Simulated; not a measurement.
input.yaml

```yaml
crystal:
  lattice:
    - [0.0, 1.7388167297, 1.7388167297]
    - [1.7388167297, 0.0, 1.7388167297]
    - [1.7388167297, 1.7388167297, 0.0]
  atoms:
    - { symbol: Co, position: [0.0, 0.0, 0.0] }
hamiltonian:
  xc: revpbe
  pseudopotentials:
    kind: paw
    paw:
      Co: "pseudopotentials/Co.paw"
basis:
  ecutwfc: 420
  fft_grid_basis: typed
kpoints:
  mp_grid: { grid: [17, 17, 17], shift: [0, 0, 0] }
magnetization:
  spin_polarized: false
scf:
  occupations: { method: fermi_dirac, width: 0.1 }
  lower_state_search: "off"
output:
  stress: true
  write_density: true
  write_potential: true
  elf: true
  volumetric_format: npy
```

Terminal output

```
Engine: dft, x86_64-unknown-linux-gnu
Pseudopotentials: kind: paw
Pseudopotential: Co, paw, valence charge 17, recommended cutoff 420 eV (normal) 
Functional definition: revPBE
  parameter kappa = 1.245
  parameter beta = 0.06672455060314922
  exchange = pbe_x(kappa = kappa, mu = beta*pi^2/3)
  correlation = pbe_c(beta = beta)
Crystal: 1 atoms, lattice volume = 10.515 Å³
Basis set: ecut = 420 eV, 181 PW (Γ)
Bands: 13, of which v1, the nominal top of the filled ones, is band 9 counted from 1 (8 counted from 0)
Symmetry: 48 space group operations
Space group: Fm-3m (ITA 225), of the structure as read, at distance tolerance 2.2e-5 Å
k-points: 165 of 4913
Non-local potential: Co, projectors of the file, l = 0: 3, l = 1: 2, l = 2: 3, l = 3: 1
PAW form: soft (Blöchl's): semilocal exchange-correlation on the pseudo side does not see the compensation charge
PAW frozen core: Co, regenerated for the run's functional, and the local potential with it (the file was generated under x = pbe(κ = 0.804, μ = 0.2195149727645171), c = pbe(β = 0.06672455060314922))
PAW one-centre angular grid: Co, 590 points (default); XC on 64 Gauss nodes
Initial density: superposition of atomic densities (neutral atoms: chi_scale 0, normalization atom), corrected by the library's trained network
Initial wavefunctions: pseudopotential atomic-orbital guess
Functional: x = revpbe(κ = 1.245, μ = 0.2195149727645171), c = pbe(β = 0.06672455060314922)
SCF iter   1: F=—  HF=-5129.446451 eV  |F-HF|=—  |Δ(HF+E_count)|=         —  Δρ=5.09e-3  dr2=9.72e-4  ethr=1.77e-3  ⟨swp⟩=5.1  Hψ=10711  notcnv=0
SCF iter   2: F=—  HF=-5129.446428 eV  |F-HF|=—  |Δ(HF+E_count)|=   2.21e-5  Δρ=1.47e-3  dr2=3.85e-5  ethr=5.72e-6  ⟨swp⟩=2.6  Hψ=4826  notcnv=0
SCF iter   3: F=—  HF=-5129.446423 eV  |F-HF|=—  |Δ(HF+E_count)|=   5.23e-6  Δρ=4.60e-4  dr2=4.33e-6  ethr=2.26e-7  ⟨swp⟩=2.2  Hψ=2621  notcnv=0
iter 4 did not close the SCF: its close was put off for the readings that it lacked (scf_convergence_deferred on its scf_iter line)
SCF iter   4: F=-5129.446424 eV  HF=-5129.446424 eV  |F-HF|=1.44e-8  |Δ(HF+E_count)|=   7.07e-7  Δρ=3.00e-5  dr2=3.17e-8  ethr=2.55e-8  ⟨swp⟩=2.5  Hψ=3238  notcnv=0
iter 5 did not close the SCF: its close was put off for the readings that it lacked (scf_convergence_deferred on its scf_iter line)
SCF iter   5: F=-5129.446424 eV  HF=-5129.446424 eV  |F-HF|=2.18e-11  |Δ(HF+E_count)|=   2.17e-8  Δρ=2.06e-6  dr2=1.02e-10  ethr=1.86e-10  ⟨swp⟩=2.4  Hψ=3380  notcnv=0
SCF iter   6: F=-5129.446424 eV  HF=-5129.446424 eV  |F-HF|=0.00e0  |Δ(HF+E_count)|=  1.00e-10  Δρ=1.14e-7  dr2=2.50e-13  ethr=1.00e-12  ⟨swp⟩=4.0  Hψ=10083  notcnv=0
SCF 1 converged in 6 iterations: F = -5129.446424 eV  dr2 = 2.50e-13
SCF converged after 6 iterations
Free energy (F): -5129.446424 eV
Harris-Foulkes:  -5129.446424 eV  (|F-HF|=0.00e0)
Internal energy: -5129.368789 eV  (E = F + TS)
E sigma→0 (E₀):  -5129.407607 eV
Entropy (-TS):   -0.077635 eV (-77.635 meV/atom)
Fermi energy:    19.382861 eV
--- Per-component energies (eV) ---
  E_band       = -232.208047
  E_kinetic    = 454.917897
  E_local      = -2785.328860  (includes V_loc(G=0)·N_el)
  E_nonlocal   = 452.095046
  E_hartree    = 1169.403789
  E_xc         = -159.578248
  E_vxc        = -205.750820  (∫ρ·V_xc dr)
  E_paw        = -1517.616222  (= ΣΔE_a)
  E_vpaw       = -486.949012  (= ΣTr[D̂ρ^β])
  E_aug_tail   = 0.000099  (compensation charges beyond the density's cutoff)
  E_ewald      = -2743.229337
  E_core_change = -0.032954  (= ΣΔE_core)
  E_smearing   = -0.077635  (= −TS)
  E_closure    = 0.000000  (closes the sum)
  Σ components = -5129.446424   (vs F -5129.446424, Δ=0.00e0)
--- Stress (GPa, compression-positive) ---
        0.040265      -0.000000       0.000000
       -0.000000       0.040265       0.000000
       -0.000000       0.000000       0.040265
  P = ⅓ Tr σ = 0.0403 GPa (0.403 kbar)
--- Band table (eV; the first three rows and the last of 165) ---
  k-point 0: bands = ["-75.8068", "-38.8110", "-38.8110", "-38.8110", "10.2802", "17.5081", "17.5081", "17.5081", "18.8297", "18.8297", "42.4472", "47.2331", "47.2331"]
  k-point 1: bands = ["-75.8046", "-38.8237", "-38.8127", "-38.8127", "10.4219", "17.4617", "17.5450", "17.5450", "18.8128", "18.8128", "42.2073", "45.5890", "47.0071"]
  k-point 2: bands = ["-75.7985", "-38.8602", "-38.8178", "-38.8178", "10.8389", "17.3371", "17.6389", "17.6389", "18.7790", "18.7790", "40.8098", "43.9924", "46.5362"]
  k-point 164: bands = ["-75.7222", "-39.0659", "-39.0429", "-38.9473", "15.6759", "16.5007", "16.7883", "18.7298", "19.9244", "26.9854", "28.4257", "30.5231", "31.9456"]
```

Time and hardware: the revPBE equation of state behind this took 1.6 s of wall time on 2 threads of Intel Xeon Platinum 8488C (Sapphire Rapids). The host was shared, so the time is rough. The program was a development build.
